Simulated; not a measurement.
Computed with DFT PBE, scalar-relativistic, plane waves, PAW. Settings: cutoff 420 eV, Γ-centred meshes spaced at most about 0.3 Å⁻¹, and about 0.25 Å⁻¹ or finer for metals (2π included), Gaussian smearing. Spin is collinear in cells that carry moments; the others ran without spin or lost their moments.

All energies are static (0 K, no zero-point motion).

Compare these two cells of TiIn₅, each relaxed at this level.

A. (no moments)

```yaml
crystal:
  lattice:
    - [-3.98042, 3.98042, 3.04606]
    - [3.98042, -3.98042, 3.04606]
    - [3.98042, 3.98042, -3.04606]
  atoms:
    - { symbol: Ti, position: [0.00000, 0.00000, 0.00000] }
    - { symbol: In, position: [0.75529, 0.75529, 0.51058] }
    - { symbol: In, position: [0.24471, 0.24471, 0.48942] }
    - { symbol: In, position: [0.75529, 0.24471, 0.00000] }
    - { symbol: In, position: [0.24471, 0.75529, 0.00000] }
    - { symbol: In, position: [0.50000, 0.50000, 0.00000] }
```

B. (parallel moments up to 1.6 μB)

```yaml
crystal:
  lattice:
    - [0.00000, 4.23710, 4.23710]
    - [4.23710, 0.00000, 4.23710]
    - [4.23710, 4.23710, 0.00000]
  atoms:
    - { symbol: Ti, position: [0.00000, 0.00000, 0.00000] }
    - { symbol: In, position: [0.37478, 0.87566, 0.37478] }
    - { symbol: In, position: [0.37478, 0.37478, 0.87566] }
    - { symbol: In, position: [0.37478, 0.37478, 0.37478] }
    - { symbol: In, position: [0.87566, 0.37478, 0.37478] }
    - { symbol: In, position: [0.75000, 0.75000, 0.75000] }
```

Question: Which would you expect to be lower, and how large is the difference?

Answer: B is lower, by 67 meV/atom. A has space group I4/mmm (No. 139), 32.2 Å³/atom and no gap on its mesh; B has space group F-43m (No. 216), 25.4 Å³/atom and no gap. Counting all near atoms (those within 1.25 times the shortest distance at each site; a plus sign parts nearer from farther groups; a slash parts the counts of unlike sites), A has Ti 4+2, In 4/6 and B has Ti 16, In 6+6/16. Their magnetic states differ too, which can make part of the margin. The denser one is the lower, and pressure would at first widen the difference. Even the lower one lies +0.27 eV/atom against the reference forms of the elements (uncorrected), so neither is stable at this level. Both come from invented guesses. The lowest form computed isn't among them: it has space group P-62m (No. 189), 24.6 Å³/atom and lies 138 meV/atom below the best shown.

Another magnetic order may lie lower. Cells relaxed within their symmetry can be saddle points. Some candidate types were left out of the draw beforehand, so a known form may be missing.
